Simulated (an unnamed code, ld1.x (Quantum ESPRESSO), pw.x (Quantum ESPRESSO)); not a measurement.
## From atom to crystal: ultrasoft potential for nickel (Ni)

nickel (Ni), ultrasoft, made with ld1.x (Quantum ESPRESSO) 7.5 (PBEsol, scalar-relativistic). Core [Ar], reference 3d8 4s2 4p0. Waves: 4s (bound): rcut 1.75, rcutus 2.40 bohr; 4s channel at -0.1 Ry: rcut 1.75, rcutus 2.40 bohr; 4p (bound, empty): rcut 1.50, rcutus 2.10 bohr; 4p channel at 0.8 Ry: rcut 1.50, rcutus 2.10 bohr; 3d (bound): rcut 1.10, rcutus 1.25 bohr; 3d channel at -0.3 Ry: rcut 1.10, rcutus 1.25 bohr. Local part: all-electron potential smoothed inside 2.40 bohr (lloc = -1). Core correction: none. Augmentation charge: built from norm-conserving waves at rcut, not smoothed further.

Atomic tests: cutoffs needed: 70 Ry and 120 Ry (the cutoffs (Ry, on a coarse ladder) from which the occupation-weighted sum of valence levels, in a spherical-Bessel basis at the reference potential, stays within 10 and 1 mRy of its value at 400 Ry); ghost test: no extra level below or beside the all-electron valence levels (s, p, d, f tested) (spherical-Bessel basis up to 400 Ry, 20 bohr box); largest excitation error: -184 meV (all-electron minus pseudo) for 3d9 4s0 4p0, out of 7 test configurations.

Crystal test: fcc Ni in pw.x 7.5, no spin, 16³ k-points, Fermi–Dirac smearing 0.01 Ry, cutoffs 145/900 Ry. The reference is all-electron LAPW (unnamed code) with the same functional, mesh and smearing; V0 and B0 come from Birch–Murnaghan fits to the pressures at five volumes. Errors are pseudo minus all-electron; Δ is the rms difference of the E(V) curves that follow from these fits, minima aligned, over ±6 % about the mean V0. Mesh and smearing are coarse, so the numbers serve the comparison and aren't converged zero-temperature values; the lattice is a test structure that the element need not adopt. Spin polarisation and strong correlation are left out, which matters for this element.

All-electron: a0 = 3.462 Å (V0 = 10.37 Å³/atom), B0 = 230.4 GPa.

**Question.** How far does the potential miss the all-electron equation of state?

**Answer.** mean pressure error (GPa): +4.36; a0 (Å): 3.483; a0 error (%): +0.60; B0 error (%): +0.4; Δ (meV/atom): 9.6. This is a poor potential for the solid.

| V (Å³/atom) | P all-electron (GPa) | P pseudo (GPa) |
| --- | --- | --- |
| 9.887 | 12.41 | 17.94 |
| 10.147 | 5.34 | 10.21 |
| 10.407 | -0.77 | 3.50 |
| 10.667 | -6.04 | -2.26 |
| 10.927 | -10.59 | -7.27 |

**Question.** At the middle volume, how do free energy and pressure move when the wave cutoff is lowered (ecutrho held at 900 Ry)?

**Answer.**

| cutoff (Ry) | shift of F (meV/atom) | shift of P (GPa) |
| --- | --- | --- |
| 65 | +232.9 | -25.95 |
| 87 | +94.9 | -2.69 |
| 116 | +4.8 | -0.64 |

Input at the middle volume:

```
&control
  calculation='scf', prefix='x', pseudo_dir='./', outdir='./tmp', tstress=.true., disk_io='none'
/
&system
  ibrav=0, nat=1, ntyp=1, ecutwfc=145, ecutrho=900, nbnd=12,
  occupations='smearing', smearing='fd', degauss=0.01
/
&electrons
  conv_thr=1e-09, mixing_beta=0.4, electron_maxstep=70
/
ATOMIC_SPECIES
Ni 1.0 Ni.UPF
CELL_PARAMETERS angstrom
  0.00000000 1.73286682 1.73286682
  1.73286682 0.00000000 1.73286682
  1.73286682 1.73286682 0.00000000
ATOMIC_POSITIONS crystal
Ni 0.0000 0.0000 0.0000
K_POINTS automatic
16 16 16 0 0 0
```

```bash
pw.x < Ni.scf.in > Ni.scf.out
```

Lines of the output:

```
Message from routine setup:
     using ibrav=0 with symmetry is DISCOURAGED, use correct ibrav instead
     lattice parameter (alat)  =       4.6310  a.u.
     unit-cell volume          =      70.2299 (a.u.)^3
     number of electrons       =        10.00
     number of Kohn-Sham states=           12
     kinetic-energy cutoff     =     145.0000  Ry
     charge density cutoff     =     900.0000  Ry
     scf convergence threshold =      1.0E-09
     Exchange-correlation= PBESOL
     number of k points=   145  Fermi-Dirac smearing, width (Ry)=  0.0100
     iteration #  1     ecut=   145.00 Ry     beta= 0.40
     total energy              =     -76.19212285 Ry
     estimated scf accuracy    <       0.00229163 Ry
     iteration #  2     ecut=   145.00 Ry     beta= 0.40
     total energy              =     -76.19257972 Ry
     estimated scf accuracy    <       0.00105060 Ry
     iteration #  3     ecut=   145.00 Ry     beta= 0.40
     total energy              =     -76.19278218 Ry
     estimated scf accuracy    <       0.00024054 Ry
     iteration #  4     ecut=   145.00 Ry     beta= 0.40
     total energy              =     -76.19279810 Ry
     estimated scf accuracy    <       0.00000055 Ry
     iteration #  5     ecut=   145.00 Ry     beta= 0.40
     total energy              =     -76.19279814 Ry
     estimated scf accuracy    <       0.00000009 Ry
     iteration #  6     ecut=   145.00 Ry     beta= 0.40
     the Fermi energy is    14.2954 ev
!    total energy              =     -76.19279815 Ry
     estimated scf accuracy    <          8.6E-10 Ry
     smearing contrib. (-TS)   =      -0.00995725 Ry
     The total energy is F=E-TS. E is the sum of the following terms:
     one-electron contribution =     -12.07958274 Ry
     hartree contribution      =      19.00281202 Ry
     xc contribution           =     -13.10055975 Ry
     ewald contribution        =     -70.00551043 Ry
     convergence has been achieved in   6 iterations
          total   stress  (Ry/bohr**3)                   (kbar)     P=       35.02
     Message from routine punch:
     Nothing written, as per user request (disk_io='none')
```

The run at the middle volume (145 k-points, 6 iterations) took about 30 s on one core of a shared host (Neoverse-V2, 32 threads, 247 GiB, load 10).
